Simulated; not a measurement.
Relaxed sheet of LiSe (a trial structure of the antiPbO type), cell area A = 10.979 Å²:

```
Li Se
1.0
     3.31348    0.00000    0.00000
     0.00000    3.31348    0.00000
     0.00000    0.00000   31.26513
Li Se
2 2
Cartesian
  0.0000 0.0000 15.0000
  1.6567 1.6567 15.0000
  0.0000 1.6567 16.8663
  1.6567 0.0000 13.1337
```

Theory: DFT PBE+D3(BJ), scalar-relativistic, plane waves, PAW. Settings: cutoff 420 eV, Γ-centred mesh 12×12×1 on the computed 4-atom cell, Gaussian smearing of 0.10 eV; no spin polarisation. The sheet is isolated along c (Coulomb cut-off).

Under biaxial strain, atoms relaxed, stress positive in compression; ΔE is the free energy at this smearing, of which the stress is the derivative:

```csv
strain (%),σxx (N/m),σyy (N/m),ΔE (meV/cell),thickness (Å)
-2,1.192,1.192,15.56,3.755
+2,-0.904,-0.904,12.99,3.709
```

(1) Which in-plane elastic constants follow from the stresses?

(2) Do the energies agree?

(3) The unstrained thickness between the outer atoms is 3.733 Å. How does it respond?

Spin polarisation was left out, and a magnetic state may lie lower.

## Answers

(1) With εxx = εyy = ε the tension along x is (C11 + C12)ε. The central difference gives C11 + C12 = (1.192 − (-0.904))/0.04 = 52.4 N/m and C22 + C12 = 52.4 N/m. The layer modulus for a change of area, (C11 + C22 + 2C12)/4, is 26.2 N/m.

(2) The second difference [ΔE(−ε) + ΔE(+ε)]/(A·ε²) = (15.56 + 12.99) meV/(10.979 Å² × 0.0004) × 16.02 N/m per eV/Å² = 104.1 N/m should equal C11 + C22 + 2C12 = 104.8 N/m; they differ by 0.6 %, so the two routes agree. The stress in compression and in tension differ in size because of the third-order constants.

(3) d ln t/dε = (3.709 − 3.755)/(3.733 × 0.04) = -0.31: the sheet thins as it is stretched, as its bonds turn towards the plane.

Wall times with 4 atoms in the input, where recorded: PBE+D3(BJ) cell relaxation, 35 s; PBE+D3(BJ) relaxation (5 runs), 42 to 68 s each. They ran on one thread (processor not recorded). Each time covers all that its run computed. The program was a development build.
